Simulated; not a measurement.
TaTe2: levels along high-symmetry lines

```yaml
crystal:
  lattice:
    - [3.70092, 0.00000, 0.00000]
    - [-1.85046, 3.20509, 0.00000]
    - [0.00000, 0.00000, 7.44124]
  atoms:
    - { symbol: Ta, position: [0.00000, 0.00000, 0.00000] }
    - { symbol: Te, position: [0.33333, 0.66667, 0.24505] }
    - { symbol: Te, position: [0.66667, 0.33333, 0.75495] }
```

Atom numbers follow the list: Ta1, Te2, Te3.

The cell was built from the CdI2 type and relaxed in the same program, and has space group P-3m1; it needn't be a known or the stable phase.

Spin polarisation is left out, and whether a magnetic state lies lower isn't shown here.

Spin–orbit coupling is left out, though it moves levels of the heavy atoms by tenths of an eV or more.

Method: DFT, PBE, all-electron LAPW, scalar-relativistic.

Settings: a Γ-centred 12×12×7 k mesh, Fermi–Dirac smearing of 0.05 eV, basis error target 1 meV/atom, no spin polarisation.

Points in fractions of the reciprocal vectors of this cell: Γ (0, 0, 0), M (0.5, 0, 0), K (0.333, 0.333, 0), A (0, 0, 0.5), L (0.5, 0, 0.5), H (0.333, 0.333, 0.5). The path joins them by straight lines in the order Γ–M–K–Γ–A–L–H–A–L; legs that retrace an earlier one aren't tabulated. Energies are in eV from the Fermi level.

Problem. Is there a gap?

Solution. none: with an odd electron count and no spin polarisation the bands can't all be full, a metal in this set-up (spin order or a larger cell could open a gap).

Problem. List the levels between -20 and 5 eV at the symmetry points.

Solution. 
Γ: -12.85, -11.66, -5.81, -2.23 (×2), -1.22, -0.42, 0.18 (×2), 0.85 (×2), 3.78 (×2), 4.39
M: -11.07, -10.79, -5.85, -4.35, -3.36, -2.67, -2.51, -0.99, -0.86, 1.82, 2.20, 2.44, 4.01, 4.56
K: -10.72 (×2), -4.93, -4.33 (×2), -3.04, -2.86 (×2), 1.14, 1.46 (×2), 2.95 (×2), 3.40
A: -12.72, -11.88, -5.04, -2.96, -2.22 (×2), 0.18 (×2), 0.33, 0.77 (×2), 3.96 (×2)
L: -11.13, -10.72, -5.87, -4.63, -3.40, -2.57, -1.92, -1.13, -0.84, 1.82, 2.23, 3.06, 3.50, 3.62, 4.91
H: -10.72 (×2), -4.80, -4.38 (×2), -3.32, -2.71 (×2), 0.99 (×2), 1.15, 3.71 (×2)

The run behind this (3 atoms in its input) needed 2.2 min (wall time) on one thread (processor not recorded). The program was a development build.
